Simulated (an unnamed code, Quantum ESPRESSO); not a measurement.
# Thickness dependence of honeycomb ZnS, part 6 of 7

Wanted: polarisability and band edges of honeycomb ZnS, layer by layer.

Quantum ESPRESSO 7.5; plane-wave DFT, LDA, GBRV ultrasoft pseudopotentials; geometry by the unnamed code with PAW datasets.

So far. Step 13 (Electrostatic potential, 2 layers): The slope in the vacuum is 0.100 eV/Å for an applied 0.10 V/Å, as it should be. Step 14 (Band structure, 2 layers: no field): Along this path the valence top lies at Γ and the conduction bottom at Γ.

**16. Relaxation with the unnamed code, 3 layers**

Level of this step: plane-wave DFT, PBE-D3(BJ), unnamed-code PAW (unnamed code).

System of this step: honeycomb ZnS, 3 layers, AA' stacking. The cell holds 6 atoms: 3 S and 3 Zn. Cell: a = 3.890 Å, b = 3.890 Å, c = 23.600 Å, α = 90.0°, β = 90.0°, γ = 120.0°. It derives from ZnS. Vacuum lies along c.

File input.yaml:

```yaml
crystal:
  lattice:
    - [3.89, 0.0, 0.0]
    - [-1.945, 3.3688388207, 0.0]
    - [0.0, 0.0, 23.6]
  atoms:
    - { symbol: S, position: [0.6666666667, 0.3333333333, 0.3601694915] }
    - { symbol: Zn, position: [0.3333333333, 0.6666666667, 0.3601694915] }
    - { symbol: S, position: [0.3333333333, 0.6666666667, 0.5] }
    - { symbol: Zn, position: [0.6666666667, 0.3333333333, 0.5] }
    - { symbol: S, position: [0.6666666667, 0.3333333333, 0.6398305085] }
    - { symbol: Zn, position: [0.3333333333, 0.6666666667, 0.6398305085] }
kpoints:
  mp_grid: { grid: [6, 6, 1] }
hamiltonian:
  xc: pbe
  dispersion: d3bj
scf:
  occupations: { method: fermi_dirac, width: 0.05 }
  convergence: { dr2_threshold: 1.0e-08 }
efield:
  axis: 3
  dipole_correction: true
  ramp_position: 0.97
  ramp_width: 0.04
relax:
  f_tol: 0.01
  cell: { fix: [c, alpha, beta] }
output:
  write_potential: true
  write_density: true
  volumetric_format: npy
```

Launch:

```
> dft run input.yaml --threads 2 --pin off --max-ram 4096MiB --backend cpu --events-out ev --progress --plain --runs-dir out
```

Numbers of over 12 decimals in the logs are rounded to 6 here.

What it wrote:

```text
[...]
Crystal: 6 atoms, lattice volume = 309.273 Å³
Basis set: ecut = 420 eV, 6091 PW (Γ), exchange–correlation on 54×54×320 points (8 copies of the dense FFT grid, shifted against one another)
Bands: 33, of which v1, the nominal top of the filled ones, is band 27 counted from 1 (26 counted from 0)
Symmetry: 6 space group operations
k-points: 7 of 36 (time reversal used)
[...]
SCF iter   1: F=—  HF=-12668.349342 eV  |F-HF|=—  |Δ(HF+E_count)|=         —  Δρ=1.13e-3  dr2=6.15e-3  ethr=1.77e-3  p=-0.000 e·Å  D=-4.44e-5 V/Å  ΔV_dip=0.00 eV  dr2_dipole=9.04e-7  V_vac-E_F(+/−)=4.74/4.74 eV  ⟨swp⟩=10.4  Hψ=1202  notcnv=0
[...]
SCF iter   8: F=-12668.351502 eV  HF=-12668.351502 eV  |F-HF|=1.81e-9  |Δ(HF+E_count)|=   3.94e-8  Δρ=7.75e-7  dr2=4.25e-9  ethr=1.85e-11  p=-0.000 e·Å  D=-4.53e-7 V/Å  ΔV_dip=0.00 eV  dr2_dipole=9.61e-10  V_vac-E_F(+/−)=4.66/4.66 eV  ⟨swp⟩=8.3  Hψ=1546  notcnv=0
SCF 1 converged in 8 iterations: F = -12668.351502 eV  dr2 = 4.25e-9
[...]
relax step   1: F+E_penalty+E_count = -12668.35150245 eV  Δ(F+E_penalty+E_count) = +0.000e0 eV  max|allowed force component| = 2.705e-1 eV/Å  Δτ_max = 0.0000 Å  P = -0.275 GPa  Ω = 309.273 Å³  fix = [c, alpha, beta]  reactions: c -0.755 GPa  (8 SCF iters, accepted)
Crystal: 6 atoms, lattice volume = 309.175 Å³
[...]
SCF iter   9: F=-12668.435966 eV  HF=-12668.435966 eV  |F-HF|=3.55e-9  |Δ(HF+E_count)|=   1.08e-8  Δρ=8.85e-7  dr2=3.36e-9  ethr=1.85e-11  p=0.000 e·Å  D=2.58e-6 V/Å  ΔV_dip=-0.00 eV  dr2_dipole=3.68e-13  V_vac-E_F(+/−)=4.68/4.68 eV  ⟨swp⟩=9.0  Hψ=1603  notcnv=0
SCF 2 converged in 9 iterations: F = -12668.435966 eV  dr2 = 3.36e-9
relax step   2: F+E_penalty+E_count = -12668.43596639 eV  Δ(F+E_penalty+E_count) = -8.446e-2 eV  max|allowed force component| = 2.901e-1 eV/Å  Δτ_max = 0.1921 Å  P = +0.004 GPa  Ω = 309.175 Å³  energy of the carried Pulay correction = +1.472e-5 eV  fix = [c, alpha, beta]  reactions: c -0.583 GPa  (9 SCF iters, accepted)
Crystal: 6 atoms, lattice volume = 311.998 Å³
Basis set: ecut = 420 eV, 6163 PW (Γ), exchange–correlation on 54×54×320 points (8 copies of the dense FFT grid, shifted against one another)
[...]
SCF iter   9: F=-12668.529510 eV  HF=-12668.529510 eV  |F-HF|=5.48e-9  |Δ(HF+E_count)|=   3.33e-8  Δρ=1.90e-6  dr2=8.59e-9  ethr=1.85e-11  p=-0.000 e·Å  D=-3.16e-6 V/Å  ΔV_dip=0.00 eV  dr2_dipole=3.61e-13  V_vac-E_F(+/−)=5.18/5.18 eV  ⟨swp⟩=7.0  Hψ=1780  notcnv=0
SCF 3 converged in 9 iterations: F = -12668.529510 eV  dr2 = 8.59e-9
[...]
relax step   3: F+E_penalty+E_count = -12668.52951006 eV  Δ(F+E_penalty+E_count) = -9.354e-2 eV  max|allowed force component| = 1.539e-1 eV/Å  Δτ_max = 0.1949 Å  P = -0.366 GPa  Ω = 311.998 Å³  energy of the carried Pulay correction = -4.086e-4 eV  fix = [c, alpha, beta]  reactions: c -0.689 GPa  (9 SCF iters, accepted)
[...]
relax step   4: F+E_penalty+E_count = -12668.57982903 eV  Δ(F+E_penalty+E_count) = -5.032e-2 eV  max|allowed force component| = 7.647e-2 eV/Å  Δτ_max = 0.1946 Å  P = +0.024 GPa  Ω = 311.328 Å³  energy of the carried Pulay correction = -3.084e-4 eV  fix = [c, alpha, beta]  reactions: c -0.224 GPa  (10 SCF iters, accepted)
[...]
relax step   5: F+E_penalty+E_count = -12668.58432828 eV  Δ(F+E_penalty+E_count) = -4.499e-3 eV  max|allowed force component| = 4.014e-2 eV/Å  Δτ_max = 0.0974 Å  P = -0.049 GPa  Ω = 315.431 Å³  energy of the carried Pulay correction = -9.181e-4 eV  fix = [c, alpha, beta]  reactions: c +0.043 GPa  (9 SCF iters, accepted)
[...]
relax step   6: F+E_penalty+E_count = -12668.58592578 eV  Δ(F+E_penalty+E_count) = -1.597e-3 eV  max|allowed force component| = 3.646e-3 eV/Å  Δτ_max = 0.0229 Å  P = -0.004 GPa  Ω = 314.203 Å³  energy of the carried Pulay correction = -7.365e-4 eV  fix = [c, alpha, beta]  reactions: c +0.006 GPa  (7 SCF iters, accepted)
[...]
SCF iter   5: F=-12668.586729 eV  HF=-12668.586728 eV  |F-HF|=1.14e-6  |Δ(HF+E_count)|=   4.26e-7  Δρ=7.97e-7  dr2=4.61e-10  ethr=5.08e-12  p=0.000 e·Å  D=4.28e-6 V/Å  ΔV_dip=-0.00 eV  dr2_dipole=8.70e-13  V_vac-E_F(+/−)=5.31/5.31 eV  ⟨swp⟩=6.3  Hψ=1570  notcnv=0
SCF 7 converged in 5 iterations: F = -12668.586729 eV  dr2 = 4.61e-10
relax step   7: F+E_penalty+E_count = -12668.58672904 eV  Δ(F+E_penalty+E_count) = -8.033e-4 eV  max|allowed force component| = 3.586e-3 eV/Å  Δτ_max = 0.0000 Å  P = -0.002 GPa  Ω = 314.203 Å³  fix = [c, alpha, beta]  reactions: c +0.007 GPa  stress off target by 7.08e-3 GPa on what of the cell is left free  SCF on the basis re-selected at this cell (its energy is not comparable with the rows above)  (5 SCF iters)
basis re-selected at this cell: Δ(F+E_penalty+E_count) = -8.033e-4 eV, ΔP = +0.002 GPa vs the last step (what re-selecting the basis moved, of the pressure what is left beyond the Pulay correction that the steps carried, after the strain that the cell walked since its last selection, with what the two solves' SCF thresholds leave and, on support functions, any second-order correction that the steps lacked; it is no m [...]
WARN: The input density's exchange-correlation potential varies sharply where the density is thin. Do not read a vacuum level from v_tot or v_xc, or from such a field of the output density. On a cell that repeats whose density bears no net charge and no dipole along the vacuum's axis use v_es (v_loc + v_h of the components); under efield.dipole_correction with no amplitude use v_es + v_field, which holds any external [...]
SCF converged after 5 iterations
Free energy (F): -12668.586729 eV
[...]
Internal energy: -12668.586729 eV  (E = F + TS)
E sigma→0 (E₀):  -12668.586729 eV
Fermi energy:    -0.818113 eV
Dipole field:    D = 0.000003 V/Å  (p = 0.000006 e·Å, saw-weighted, corrected)
Work function:   Φ+ = 5.3130 eV   Φ− = 5.3130 eV
[...]
--- Forces (eV/Å), atoms counted from 1 ---
  atom   1  S      0.00000000     0.00000000    -0.00342476
  atom   2  Zn    -0.00000000    -0.00000000     0.00012691
  atom   3  S     -0.00000000    -0.00000000    -0.00027650
  atom   4  Zn     0.00000000     0.00000000     0.00003744
  atom   5  S      0.00000000     0.00000000     0.00358601
  atom   6  Zn    -0.00000000    -0.00000000    -0.00004880
  max |Σ_I F_I| component: 3.00e-7 eV/Å
--- Stress (GPa, compression-positive) ---
       -0.007084      -0.000000      -0.000000
       -0.000000      -0.007084      -0.000000
       -0.000000      -0.000000       0.006855
  P = ⅓ Tr σ = -0.0024 GPa (-0.024 kbar)
--- Band table (eV; the first three rows and the last of 7) ---
  k-point 0: bands = [... 23 lower, -1.9798, -1.9798, -1.8648, -1.8648, 0.1192, 0.7323, 1.3013, 3.8994, ... 2 higher]
  k-point 1: bands = [... 23 lower, -2.8156, -2.3780, -2.2216, -1.8766, 1.1754, 1.8633, 2.2633, 3.6791, ... 2 higher]
  k-point 2: bands = [... 23 lower, -3.0605, -2.8551, -2.4777, -2.0486, 1.3333, 2.3311, 2.4552, 3.5868, ... 2 higher]
  k-point 6: bands = [... 23 lower, -4.4208, -3.1570, -2.6704, -1.9522, 2.8103, 3.6194, 3.9730, 4.2316, ... 2 higher]
--- Relaxed structure (6 steps of the walk, 6 accepted, 1 SCFs on fresh bases) ---
[...]
cell:  # Å, volume = 314.2030 Å³
    - [3.920883, 2.2857961574374986e-18, 0]
    - [-1.960441, 3.395584, 0]
    - [0, 0, 23.6]
  atoms:
    - { symbol: S, position: [0.666667, 0.333333, 0.374151] }
    - { symbol: Zn, position: [0.333333, 0.666667, 0.386450] }
    - { symbol: S, position: [0.333333, 0.666667, 0.500002] }
    - { symbol: Zn, position: [0.666667, 0.333333, 0.500002] }
    - { symbol: S, position: [0.666667, 0.333333, 0.625847] }
    - { symbol: Zn, position: [0.333333, 0.666667, 0.613549] }
```

Wall time 21 s (2 threads of Arm Neoverse V2, shared host); peak memory 0.5 GiB; 42 s of CPU time.

Relaxation path:

```
step  energy less that of the first step (eV)  largest force component (eV/Å)  pressure (GPa)  volume (Å³)
   1                                   0.0000                          0.2705           -0.27       309.27
   2                                  -0.0845                          0.2901            0.00       309.18
   3                                  -0.1780                          0.1539           -0.37       312.00
   4                                  -0.2283                          0.0765            0.02       311.33
   5                                  -0.2328                          0.0401           -0.05       315.43
   6                                  -0.2344                          0.0036            0.00       314.20
  7*                                  -0.2352                          0.0036            0.00       314.20
```

Relaxation steps marked * repeat the geometry before them on a plane-wave basis chosen anew for their cell, so energy and pressure can jump there.

Forces are held to the 6 operations that the run works with; a distortion that breaks them can't arise in this run.

```
cell as run  before  after  change
      a (Å)   3.890  3.921  +0.8 %
      b (Å)   3.890  3.921  +0.8 %
```

The atoms that moved most (Å, along periodic axes as changes of fractional coordinates times the final cell, across vacuum about the mean position):

```
atom     dx     dy      dz  length
 Zn6  0.000  0.000  -0.620   0.620
 Zn2  0.000  0.000   0.620   0.620
  S5  0.000  0.000  -0.330   0.330
  S1  0.000  0.000   0.330   0.330
```

Final coordinates:

```xyz
6
Lattice="3.9209 0.0000 0.0000 -1.9604 3.3956 0.0000 0.0000 0.0000 23.6000" Properties=species:S:1:pos:R:3
S     1.9604    1.1319    8.8300
Zn    0.0000    2.2637    9.1202
S     0.0000    2.2637   11.8001
Zn    1.9604    1.1319   11.8000
S     1.9604    1.1319   14.7700
Zn    0.0000    2.2637   14.4798
```

Numbers from this step:

```
free energy                                                      : -12668.5867 eV
Fermi energy                                                     : -0.8181 eV
gap by band count                                                : 1.984 eV
dipole along the normal                                          : 5.69e-6 e·Å
vacuum level at the upper face over a Fermi level inside the gap : 5.313 eV
vacuum level at the lower face over a Fermi level inside the gap : 5.313 eV
```

**17. SCF with pw.x, 3 layers: no field**

Level of this step: plane-wave DFT, LDA, GBRV ultrasoft pseudopotentials (Quantum ESPRESSO 7.5).

File n3.f0.in:

```
&control
  prefix = 'n3.f0'
  outdir = './out'
  pseudo_dir = './pseudo'
  calculation = 'scf'
  tprnfor = .true.
  tefield = .true.
  dipfield = .true.
/
&system
  ibrav = 0
  nat = 6
  ntyp = 2
  ecutwfc = 40
  ecutrho = 200
  occupations = 'smearing'
  smearing = 'fd'
  degauss = 0.004
  edir = 3
  emaxpos = 0.97
  eopreg = 0.04
  eamp = 0.0
  nbnd = 43
/
&electrons
  conv_thr = 1e-09
  mixing_beta = 0.4
  electron_maxstep = 120
  mixing_mode = 'plain'
/
ATOMIC_SPECIES
  S   32.0600  s_lda_v1.4.uspp.F.UPF
  Zn  65.3800  zn_lda_v1.uspp.F.UPF
CELL_PARAMETERS angstrom
  3.92088293215625 0.00000000000000 -0.00000000000000
  -1.96044146607812 3.39558422451213 0.00000000000000
  -0.00000000000000 0.00000000000000 23.60000000000000
ATOMIC_POSITIONS crystal
  S   0.666666666667 0.333333333333 0.374150792778
  Zn  0.333333333333 0.666666666667 0.386449582445
  S   0.333333333333 0.666666666667 0.500002182918
  Zn  0.666666666667 0.333333333333 0.500001732751
  S   0.666666666667 0.333333333333 0.625846979894
  Zn  0.333333333333 0.666666666667 0.613548729214
K_POINTS automatic
  6 6 1 0 0 0
```

Launch:

```
> OMP_NUM_THREADS=1 mpirun -n 2 pw.x -nk 2 -in n3.f0.in > n3.f0.out
```

What it wrote:

```text
[banner, memory and clock lines left out]
Program PWSCF v.7.5 starts
[...]
number of electrons       =        78.00
     number of Kohn-Sham states=           43
     kinetic-energy cutoff     =      40.0000  Ry
     charge density cutoff     =     200.0000  Ry
[...]
number of k points=    20  Fermi-Dirac smearing, width (Ry)=  0.0040
[...]
Dense  grid:   101313 G-vectors     FFT dimensions: (  36,  36, 216)
[...]
negative rho (up, down):  9.793E-04 0.000E+00
[...]
Starting wfcs are   51 randomized atomic wfcs
[...]
negative rho (up, down):  8.756E-04 0.000E+00
[...]
estimated scf accuracy    <       0.36443839 Ry
[...]
negative rho (up, down):  8.385E-04 0.000E+00
[...]
estimated scf accuracy    <       0.05007085 Ry
[...]
negative rho (up, down):  8.160E-04 0.000E+00
[...]
estimated scf accuracy    <       0.00760241 Ry
[...]
negative rho (up, down):  8.109E-04 0.000E+00
[...]
estimated scf accuracy    <       0.00180536 Ry
[...]
negative rho (up, down):  8.074E-04 0.000E+00
[...]
estimated scf accuracy    <       0.00021078 Ry
[...]
negative rho (up, down):  8.013E-04 0.000E+00
[...]
estimated scf accuracy    <       0.00001190 Ry
[...]
negative rho (up, down):  7.980E-04 0.000E+00
[...]
estimated scf accuracy    <       0.00000468 Ry
[...]
negative rho (up, down):  7.962E-04 0.000E+00
[...]
estimated scf accuracy    <       0.00000054 Ry
[...]
negative rho (up, down):  7.952E-04 0.000E+00
[...]
estimated scf accuracy    <       0.00000043 Ry
[...]
negative rho (up, down):  7.947E-04 0.000E+00
[...]
estimated scf accuracy    <       0.00000005 Ry
[...]
negative rho (up, down):  7.943E-04 0.000E+00
[...]
Total length         42.8136 bohr
[...]
estimated scf accuracy    <       0.00000007 Ry
[...]
negative rho (up, down):  7.938E-04 0.000E+00
[...]
Computed dipole along edir(3) :
        Dipole                0.0001 Ry au,          0.0002 Debye
        Dipole field          0.0000 Ry au,
        Potential amp.       -0.0000 Ry
        Total length         42.8136 bohr
[...]
the Fermi energy is    -0.8088 ev
!    total energy              =   -1456.24636735 Ry
     estimated scf accuracy    <          3.5E-10 Ry
     smearing contrib. (-TS)   =      -0.00000000 Ry
     internal energy E=F+TS    =   -1456.24636735 Ry
[...]
one-electron contribution =   -6640.08507260 Ry
     hartree contribution      =    3316.13712369 Ry
     xc contribution           =    -149.85154177 Ry
     ewald contribution        =    2017.55312334 Ry
     electric field correction =       0.00000000 Ry
     convergence has been achieved in  12 iterations
     negative rho (up, down):  7.938E-04 0.000E+00
[...]
Total force =     0.011178     Total SCF correction =     0.000116
[...]
```

Hardware: 2 MPI ranks.

Read from the output:

- free energy: -19813.2412 eV
- Fermi energy: -0.8088 eV
- dipole along the normal: 4.16e-5 e·Å
- valence top, on the run's zero: -1.753 eV
- conduction bottom, on the run's zero: 0.008924 eV
- gap by band count: 1.762 eV

**18. Potential by pp.x, 3 layers**

File n3.f0.pot.in:

```
&inputpp
  prefix = 'n3.f0'
  outdir = './out'
  filplot = 'n3.f0.pot.dat'
  plot_num = 11
/
```

Launch:

```
> OMP_NUM_THREADS=1 mpirun -n 2 pp.x -in n3.f0.pot.in > n3.f0.pot.out
```

This step gave:

* slope of the potential above: 1.57e-5 eV/Å
* upper vacuum line continued to the top atoms, over the valence top: 6.603 eV
* slope of the potential below: -1.22e-5 eV/Å
* lower vacuum line continued to the bottom atoms, over the valence top: 6.604 eV
* vacuum level at the upper face over the valence top of the mesh: 6.603 eV
* vacuum level at the lower face over the valence top of the mesh: 6.604 eV

**19. Ground state, 3 layers: field 0.1 V/Å**

n3.f1.in is the input of step 17 with these lines changed:

```diff
@@ -1,3 +1,3 @@
 &control
-  prefix = 'n3.f0'
+  prefix = 'n3.f1'
   outdir = './out'
@@ -21,3 +21,3 @@
   eopreg = 0.04
-  eamp = 0.0
+  eamp = 0.00194469
   nbnd = 43
@@ -29,2 +29,3 @@
   mixing_mode = 'plain'
+  startingpot = 'file'
 /
```

Launch:

```
> cp -r out/n3.f0.save out/n3.f1.save
> OMP_NUM_THREADS=1 mpirun -n 2 pw.x -nk 2 -in n3.f1.in > n3.f1.out
```

What it wrote:

```text
[banner, memory and clock lines left out]
Program PWSCF v.7.5 starts
[...]
number of electrons       =        78.00
     number of Kohn-Sham states=           43
     kinetic-energy cutoff     =      40.0000  Ry
     charge density cutoff     =     200.0000  Ry
[...]
number of k points=    20  Fermi-Dirac smearing, width (Ry)=  0.0040
[...]
Dense  grid:   101313 G-vectors     FFT dimensions: (  36,  36, 216)
[...]
The initial density is read from file :
[...]
negative rho (up, down):  7.938E-04 0.000E+00
[...]
Starting wfcs are   51 randomized atomic wfcs
[...]
negative rho (up, down):  7.930E-04 0.000E+00
[...]
estimated scf accuracy    <       0.00649152 Ry
[...]
negative rho (up, down):  7.931E-04 0.000E+00
[...]
estimated scf accuracy    <       0.01644414 Ry
[...]
negative rho (up, down):  7.931E-04 0.000E+00
[...]
estimated scf accuracy    <       0.00002065 Ry
[...]
negative rho (up, down):  7.933E-04 0.000E+00
[...]
estimated scf accuracy    <       0.00000272 Ry
[...]
negative rho (up, down):  7.934E-04 0.000E+00
[...]
estimated scf accuracy    <       0.00000026 Ry
[...]
negative rho (up, down):  7.935E-04 0.000E+00
[...]
estimated scf accuracy    <       0.00000002 Ry
[...]
negative rho (up, down):  7.936E-04 0.000E+00
[...]
estimated scf accuracy    <          4.4E-09 Ry
[...]
negative rho (up, down):  7.936E-04 0.000E+00
[...]
Computed dipole along edir(3) :
        Dipole                0.1034 Ry au,          0.2628 Debye
        Dipole field          0.0006 Ry au,
        E field amplitude [Ha a.u.]:  1.9447E-03
        Potential amp.        0.1141 Ry
        Total length         42.8136 bohr
[...]
the Fermi energy is    -0.7922 ev
!    total energy              =   -1456.24656861 Ry
     estimated scf accuracy    <          8.4E-10 Ry
     smearing contrib. (-TS)   =      -0.00000000 Ry
     internal energy E=F+TS    =   -1456.24656861 Ry
[...]
one-electron contribution =   -6640.08370445 Ry
     hartree contribution      =    3316.13587948 Ry
     xc contribution           =    -149.85152822 Ry
     ewald contribution        =    2017.55312334 Ry
     electric field correction =      -0.00033877 Ry
     convergence has been achieved in   8 iterations
     negative rho (up, down):  7.936E-04 0.000E+00
[...]
Total force =     0.011580     Total SCF correction =     0.000215
[...]
```

Numbers from this step:

- free energy: -19813.2439 eV
- Fermi energy: -0.7922 eV
- dipole along the normal: 0.05471 e·Å
- valence top, on the run's zero: -1.737 eV
- conduction bottom, on the run's zero: 0.02429 eV
- gap by band count: 1.761 eV

**20. Electrostatic potential, 3 layers**

File n3.f1.pot.in:

```
&inputpp
  prefix = 'n3.f1'
  outdir = './out'
  filplot = 'n3.f1.pot.dat'
  plot_num = 11
/
```

Launch:

```
> OMP_NUM_THREADS=1 mpirun -n 2 pp.x -in n3.f1.pot.in > n3.f1.pot.out
```

This step gave:

| Property | Result |
| --- | --- |
| slope of the potential above | 0.1000 eV/Å |
| upper vacuum line continued to the top atoms, over the valence top | 6.528 eV |
| slope of the potential below | 0.09998 eV/Å |
| lower vacuum line continued to the bottom atoms, over the valence top | 6.678 eV |

The slope in the vacuum is 0.100 eV/Å for an applied 0.10 V/Å, as it should be.

(Part 6 of 7 ends here.)

[Logs are printed without paths, hosts, clocks, repeated set-up lines and the standing remarks that a program may print on its own settings, such as how far it seeks lower states.]

[Hosts, paths, dates, database ids (printed as entryN), source tags and the programs' standing remarks are cut or masked in the printed files.]

[Maps of the electrostatic potential energy from the unnamed code leave out the sawtooth potential of an applied field or a dipole correction, so their vacuum need not be flat; planar profiles and work functions include it.]
